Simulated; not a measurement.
# SnPbO3: Core-electron binding energies

Cell: a refined structure from the COD, ions relaxed with PBE at fixed cell; a hole's nearest image is 7.6 Å away.

Space group Fd-3m:1 (No. 227); a = 10.7186 Å.

```csv
site,Wyckoff,site symmetry,x,y,z
Sn1,16d,.-3m,0.1250,0.1250,0.6250
Pb5,16c,.-3m,0.6250,0.6250,0.1250
O9,48f,2.mm,0.0439,0.2500,0.7500
```

One atom of each set is listed; the run and its k-mesh use a cell of 20 atoms with edges of 7.58, 7.58, 7.58 Å.

The numbers come from a DFT calculation (PBE, plane waves and PAW, scalar-relativistic, 420 eV cutoff, Γ-centred 4×4×4 k-points, Fermi–Dirac smearing 0.05 eV).

Each value is a total-energy difference between the cell with one core hole and the ground state (ΔSCF), counted from the Fermi energy. 

Q: Give the Sn 3d, Pb 4f, O 1s lines of each distinct site.

A: 

```json
{"line": "Sn 3d", "atom": "1", "first shell": "6 O at 2.08 Å", "E_B (eV)": "483.3", "j = l + ½ / j = l − ½ (eV)": "480.0 / 488.4"}
{"line": "Pb 4f", "atom": "5", "first shell": "6 O at 2.62 Å", "E_B (eV)": "136.7", "j = l + ½ / j = l − ½ (eV)": "134.6 / 139.5"}
{"line": "O 1s", "atom": "9", "first shell": "2 Sn at 2.08 Å, angle 131°; also 2 Pb at 2.62 Å", "E_B (eV)": "526.7", "j = l + ½ / j = l − ½ (eV)": "–"}
```

For p, d and f shells E_B is the weighted mean of the two lines, whose splitting comes from the free atom's Dirac orbitals.

Absolute PBE values can be off by an eV or more, and the 3d and 4f lines of heavy atoms by several eV. Multiplets, satellites and widths aren't calculated.

Hardware: 1 thread of Arm Neoverse V2 (aarch64; 8 cores open to the job, memory cap 3.0 GiB, no GPU), a shared host with a load of 0.3 a core. Wall time 6.2 min, CPU time 6.2 min, peak memory 1.3 GiB.
